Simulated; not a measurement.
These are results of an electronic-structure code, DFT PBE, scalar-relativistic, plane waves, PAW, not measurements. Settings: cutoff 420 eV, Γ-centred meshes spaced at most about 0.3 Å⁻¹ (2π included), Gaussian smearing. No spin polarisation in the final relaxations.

These are static total energies at zero pressure.

Compare these two cells of SrTiO₃, each relaxed at this level.

A.

```
Sr Ti O
1.0
     3.93650    0.00000    0.00000
     0.00000    3.93650    0.00000
     0.00000    0.00000    3.93650
Sr Ti O
1 1 3
Direct
  0.50000 0.50000 0.50000
  0.00000 0.00000 0.00000
  0.50000 0.00000 0.00000
  0.00000 0.50000 0.00000
  0.00000 0.00000 0.50000
```

B.

```
Sr Ti O
1.0
     3.92584    0.00000    0.00000
     0.00000    3.92584    0.00000
     0.00000    0.00000    3.98844
Sr Ti O
1 1 3
Direct
  0.50000 0.50000 0.50816
  0.00000 0.00000 0.01026
  0.50000 0.00000 0.97533
  0.00000 0.50000 0.97533
  0.00000 0.00000 0.47491
```

Problem. Which form is favoured at zero pressure, and by what margin per atom?

Solution. They are level within the accuracy (2 meV/atom apart, with B the lower in these runs). A has the cubic perovskite type, space group Pm-3m (No. 221), 12.2 Å³/atom and a gap of 1.84 eV on its mesh; B has the tetragonal perovskite type, space group P4mm (No. 99), 12.3 Å³/atom and a gap of 1.88 eV. In A, Sr is surrounded by 12 O at 2.78 Å and 8 Ti at 3.41 Å; Ti has 6 O at 1.97 Å and 8 Sr at 3.41 Å; O has 2 Ti at 1.97 Å, 4 Sr at 2.78 Å and 8 O at 2.78 Å. In B, around Sr lie 12 O at 2.71–2.89 Å and 8 Ti at 3.41–3.42 Å; Ti has 1 O at 1.85 Å, 4 O at 1.97 Å, 1 O at 2.14 Å and 8 Sr at 3.41–3.42 Å; O on a site of symmetry 2mm has 2 Ti at 1.97 Å, 2 Sr at 2.71 Å, 8 O at 2.78–2.80 Å and 2 Sr at 2.89 Å; 1 more site not described. Both come from invented guesses. The part of the Crystallography Open Database at hand lists SrTiO3 in space groups No. 140, 221; sharing a group (Pm-3m) doesn't make a cell the listed structure.

Kohn–Sham gaps at this level usually fall short of measured ones. Cells relaxed within their symmetry can be saddle points.

Timing: of two of the runs behind this (PBE cell relaxation; inputs of 5 atoms), the shorter needed 12 s of wall time and the longer 2 min, on one thread of Arm Neoverse V1. Launch command: `dft run input.yaml --threads 1 --pin off --max-ram 2560MiB --backend cpu --events-out ev --progress --plain --runs-dir out`. The hosts were shared with other jobs. The program was a development build.
